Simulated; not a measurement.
## IrCl3: reading a single point

```yaml
crystal:
  lattice:
    - [3.30668, 5.70826, 0.00000]
    - [3.30668, -5.70826, 0.00000]
    - [2.18606, 0.00000, -5.73944]
  atoms:
    - { symbol: Ir, position: [0.16620, 0.83380, 0.00000] }
    - { symbol: Ir, position: [0.83380, 0.16620, 0.00000] }
    - { symbol: Cl, position: [0.21990, 0.21990, 0.75250] }
    - { symbol: Cl, position: [0.78010, 0.78010, 0.24750] }
    - { symbol: Cl, position: [0.41870, 0.06350, 0.24630] }
    - { symbol: Cl, position: [0.93650, 0.58130, 0.75370] }
    - { symbol: Cl, position: [0.58130, 0.93650, 0.75370] }
    - { symbol: Cl, position: [0.06350, 0.41870, 0.24630] }
```

The numbers come from plane-wave PAW DFT: r2SCAN, no spin polarisation, 500 eV, 5×5×5 Γ-centred k points, methfessel-paxton occupations (width 0.0351 eV). Nothing was relaxed.

(1) Is it stable against the elements?

(2) How is the charge shared?

(3) Which atom feels the largest force, and which way?

(4) Is there a gap, and of what kind?

(5) What is the character of the valence top and the conduction bottom?

Origin: a known structure type with other elements, at an estimated volume, so it need not be a known compound. Caveats: no spin-orbit coupling, which can shift this gap by tenths of an eV; atoms or cell far from equilibrium.

Answers

(1) -0.44 eV an atom against the elements' usual phases (free molecules for gases, crystals otherwise, with no correction for O₂ or N₂), so it is bound against them; other compounds may still compete. Relaxing would lower it.

(2) Bader charges in e: Ir +1.03, Cl -0.34. In the mean Ir gives up most and Cl takes most.

(3) The largest is on Cl5 (and as large on other atoms): 2.03 eV/Å, components (-0.50, 0.88, 1.76). It makes 48° with the line to a nearest neighbour, Ir2 at 2.56 Å.

(4) The gap is 1.49 eV, indirect (the least direct gap found is 1.63 eV). A semilocal functional usually gives too small a gap.

(5) Within 0.7 eV of the edges, the states project mainly on Ir d (67 %) and Cl p (32 %) below the gap and on Ir d (59 %) and Cl p (38 %) above it.

The run behind this (8 atoms in its input) took 2.3 min of wall time on one thread (processor not recorded). The program was a development build.
